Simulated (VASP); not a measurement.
# GaCo: equation of state

GaCo, Pm-3m (no. 221), 2 atoms in the cell. RevPBE; PAW potentials Ga_d, Co (PBE set).

What the run is for: equation of state; Volumes (times the given one): 0.91, 0.94, 0.97, 1, 1.03, 1.06, 1.09.

## Input

INCAR:
```
GGA      = RE             # functional
ISPIN    = 2              # spin polarisation
MAGMOM   = 0 2            # initial moments
LORBIT   = 11             # projections on sites
ISMEAR   = -1             # smearing method
SIGMA    = 0.02           # smearing width, eV
LWAVE    = False          # write WAVECAR
LCHARG   = False          # write CHGCAR
ISIF     = 2              # what is computed and relaxed
NSW      = 0              # ionic steps
PREC     = Accurate       # precision mode
LASPH    = True           # aspherical terms in the spheres
LREAL    = False          # projectors in reciprocal space
ALGO     = Normal         # electronic algorithm
EDIFF    = 1E-7           # SCF threshold, eV
NELM     = 200            # most SCF steps
GGA_COMPAT= False        
ENCUT    = 600            # plane-wave cutoff, eV
LMAXMIX  = 4              # l up to which the mixer works
KPAR     = 8             
```

KPOINTS:
```
Automatic mesh
0
Gamma
  15 15 15
  0 0 0
```

POSCAR.step1:
```
GaCo
1.0
    2.7889319678      0.0000000000      0.0000000000
    0.0000000000      2.7889319678      0.0000000000
    0.0000000000      0.0000000000      2.7889319678
Ga Co
1 1
Direct
    0.5000000000      0.5000000000      0.5000000000
    0.0000000000      0.0000000000      0.0000000000
```

POSCAR.step2:
```
GaCo
1.0
    2.8192488209      0.0000000000      0.0000000000
    0.0000000000      2.8192488209      0.0000000000
    0.0000000000      0.0000000000      2.8192488209
Ga Co
1 1
Direct
    0.5000000000      0.5000000000      0.5000000000
    0.0000000000      0.0000000000      0.0000000000
```

POSCAR.step3:
```
GaCo
1.0
    2.8489273052      0.0000000000      0.0000000000
    0.0000000000      2.8489273052      0.0000000000
    0.0000000000      0.0000000000      2.8489273052
Ga Co
1 1
Direct
    0.5000000000      0.5000000000      0.5000000000
    0.0000000000      0.0000000000      0.0000000000
```

POSCAR.step4:
```
GaCo
1.0
    2.8780000000      0.0000000000      0.0000000000
    0.0000000000      2.8780000000      0.0000000000
    0.0000000000      0.0000000000      2.8780000000
Ga Co
1 1
Direct
    0.5000000000      0.5000000000      0.5000000000
    0.0000000000      0.0000000000      0.0000000000
```

POSCAR.step5:
```
GaCo
1.0
    2.9064969028      0.0000000000      0.0000000000
    0.0000000000      2.9064969028      0.0000000000
    0.0000000000      0.0000000000      2.9064969028
Ga Co
1 1
Direct
    0.5000000000      0.5000000000      0.5000000000
    0.0000000000      0.0000000000      0.0000000000
```

POSCAR.step6:
```
GaCo
1.0
    2.9344457029      0.0000000000      0.0000000000
    0.0000000000      2.9344457029      0.0000000000
    0.0000000000      0.0000000000      2.9344457029
Ga Co
1 1
Direct
    0.5000000000      0.5000000000      0.5000000000
    0.0000000000      0.0000000000      0.0000000000
```

POSCAR.step7:
```
GaCo
1.0
    2.9618720188      0.0000000000      0.0000000000
    0.0000000000      2.9618720188      0.0000000000
    0.0000000000      0.0000000000      2.9618720188
Ga Co
1 1
Direct
    0.5000000000      0.5000000000      0.5000000000
    0.0000000000      0.0000000000      0.0000000000
```

Commands (each step's output is kept before the next begins):
```
cat potpaw_PBE.64/Ga_d/POTCAR potpaw_PBE.64/Co/POTCAR > POTCAR
cp POSCAR.step1 POSCAR
mpirun -np 8 vasp_std > vasp.out
cp POSCAR.step2 POSCAR
mpirun -np 8 vasp_std > vasp.out
cp POSCAR.step3 POSCAR
mpirun -np 8 vasp_std > vasp.out
cp POSCAR.step4 POSCAR
mpirun -np 8 vasp_std > vasp.out
cp POSCAR.step5 POSCAR
mpirun -np 8 vasp_std > vasp.out
cp POSCAR.step6 POSCAR
mpirun -np 8 vasp_std > vasp.out
cp POSCAR.step7 POSCAR
mpirun -np 8 vasp_std > vasp.out
```

## Result

- Equilibrium volume (A^3/atom): 12.214
- Bulk modulus (GPa): 163.0
- Pressure derivative of the modulus: 5.1
- Volume at zero printed pressure (A^3/atom): 12.211

Energy over volume:

| Volume (A^3/atom) | Energy (eV/atom) | Pressure (GPa) |
|---|---|---|
| 10.8464 | -4.75803 | 25.99 |
| 11.2039 | -4.80638 | 17.46 |
| 11.5615 | -4.83724 | 10.28 |
| 11.9191 | -4.85333 | 4.18 |
| 12.2766 | -4.85692 | -0.94 |
| 12.6342 | -4.85001 | -4.99 |
| 12.9918 | -4.83485 | -8.63 |

VASP 6.6.1 took 246 s on 8 cores (AMD EPYC 7R43 (Zen 3)), a shared host.
